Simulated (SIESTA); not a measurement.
Runs of SIESTA 5.4.2 on Si. Symmetry: Pm-3m, No. 221, cubic system. The conventional cell has a = 2.532 Å, b = 2.532 Å, c = 2.532 Å, α = 90.00°, β = 90.00°, γ = 90.00°. Around Si (site symmetry m-3m) lie 6 Si at 2.53 Å. The cell was built by a generator and needn't be a form met in nature.

| potentials or basis | gap on the mesh (eV) | pressure (GPa) | relaxed volume (Å³/atom) |
| --- | --- | --- | --- |
| PseudoDojo 0.4 standard (PBE files), DZ (energy shift 0.003 Ry) | none | -0.1 | (b) |
| PseudoDojo 0.4 standard (PBE files), TZDP (energy shift 0.003 Ry) | none | -0.1 | 16.49 |
| PseudoDojo 0.4 standard (PBE files), DZDP (energy shift 0.003 Ry) | none | -0.1 | (a) |
| PseudoDojo 0.4 standard (PBE files), TZP (energy shift 0.003 Ry) | none | -0.1 | 16.37 |
| PseudoDojo 0.4 standard (PBE files), SZP (energy shift 0.003 Ry) | none | 0.0 | 17.14 |
| PseudoDojo 0.4 standard (PBE files), SZ (energy shift 0.003 Ry) | none | -0.1 | 19.21 |
| PseudoDojo 0.4 standard (PBE files), DZP (energy shift 0.003 Ry) | none | -0.1 | 16.41 |

Alike in all rows: task relaxation of cell and atoms; level PBE; no spin polarisation; cell relaxed; k mesh 10 × 10 × 10; smearing fermi-dirac 0.05 eV; grid cutoff 500 Ry; energy shift 0.003 Ry.

Question: Fill in the values left out.

Answer: (a) 16.47; (b) 17.98.

Caveats: the basis of atomic orbitals isn't converged, which shifts pressures, moduli and gaps; the basis has no polarisation orbitals (some runs); the volume moved by over 15 % (some runs).

A gap of «none» marks a metal or a gap under the smearing width.

Cost: 7 timed runs behind this (PBE cell relaxation) took 22 s to 2 min of wall time each (median 66 s), on one thread of AMD EPYC 7R43 (Zen 3). Launch command of the longest: `siesta < Si.fdf > Si.out 2>&1`. The hosts were shared, so the times are rough.
